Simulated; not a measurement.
**Notes on MnTlF4**

```xyz
6
Lattice="3.5954 0.0000 0.0000 0.0000 3.5954 0.0000 0.0000 0.0000 6.3443" Properties=species:S:1:pos:R:3 pbc="T T T"
Tl    0.0000    0.0000    0.0000
Mn    1.7977    1.7977    3.1721
F     1.7977    0.0000    3.1721
F     0.0000    1.7977    3.1721
F     1.7977    1.7977    1.3640
F     1.7977    1.7977    4.9802
```

Single point with PBEsol, with U_eff = 2.97 eV on Mn d (all-electron-ortho-atomic projectors), spin-orbit coupling. Cutoff 420 eV, PAW datasets, 5×5×3 Γ-centred k mesh, fermi-dirac filling (width 0.1 eV).

Magnetic state (reached from a saved solution, and it need not be the lowest): Mn2 along (1.00, 0.00, 0.00).

At the Fermi level: It is a metal, with about 0.64 states/eV a cell as the mean within 0.25 eV of the Fermi level, mostly Mn d (59 %) and F p (33 %).
Charges: Bader charges in e: Mn +1.97, Tl +0.85, F -0.71. In the mean Mn gives up most and F takes most.
Moments: Mn2 3.67 μB of spin moment in Bader basins; net size 4.00 μB a cell.
Forces: The largest is on F5 (and as large on other atoms): 1.78 eV/Å, components (0.00, 0.00, -1.78). It makes 180° with the line to a nearest neighbour, Mn2 at 1.81 Å, pointing away from it.
Stress: The pressure is 19.6 GPa (compression positive), so with the atoms held at these fractions the cell would first expand; the forces are large, so a full relaxation may end otherwise. The principal stresses 13.5, 22.7, 22.7 GPa differ, so its shape would change too.

Origin: a known structure type with other elements, at an estimated volume, so it need not be a known compound. Caveats: another magnetic order, which this cell may not hold, can open a gap; the k mesh is coarse if the cell is a metal; atoms or cell far from equilibrium; the SCF threshold is loose for a stress.

The run behind this (6 atoms in its input) needed 74 s of wall time on 2 threads (processor not recorded). The program was a development build.
